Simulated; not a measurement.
## InAs (zincblende): gap against strain (xy shear, engineering strain (angle))

InAs in the zincblende structure, relaxed with r2SCAN, then strained (xy shear, engineering strain (angle); angles, axes as in the cell below) with the atoms relaxed again within the symmetry that is left. The symmetry is F-43m (No. 216, cubic); a = 6.109 Å in the conventional setting, 28.50 Å³ an atom. In has 4 As at 2.65 Å; As has 4 In at 2.65 Å. The values are computed, spin-unpolarised, and not measurements.

```xyz
2
Lattice="0.0000 3.0546 3.0546 3.0546 0.0000 3.0546 3.0546 3.0546 0.0000" Properties=species:S:1:pos:R:3 pbc="T T T"
In    0.0000    0.0000    0.0000
As    1.5273    1.5273    1.5273
```

Gaps are the least over each mesh (HSE06 6×6×6 when unstrained) and the special points, which keep their unstrained names.

```csv
strain (%),"gap, HSE06 (eV)","edges, HSE06"
-1.0,0.324,Γ
-0.71,0.334,Γ
-0.5,0.341,Γ
0.0,0.358,Γ
+2.39,0.273,Γ
+3.14,0.245,Γ
+5.0,0.169,Γ
```

Spin-orbit coupling is left out, which matters wherever the heavy atoms make up the band edges.

The meshes of the hybrids are coarse, so their gaps aren't converged to the digits shown.

Timing: 7 timed runs behind this (HSE06 single point; inputs of 2 atoms) needed 29 s to 4.8 min of wall time each (median 73 s), on 2 to 4 threads of AMD EPYC 7R13 (Zen 3) or Intel Xeon at 2.5 GHz (Skylake/Cascade Lake), where recorded, plus one NVIDIA H100 GPU for one of the runs. Some hosts were shared, so the times are rough. The program was a development build.
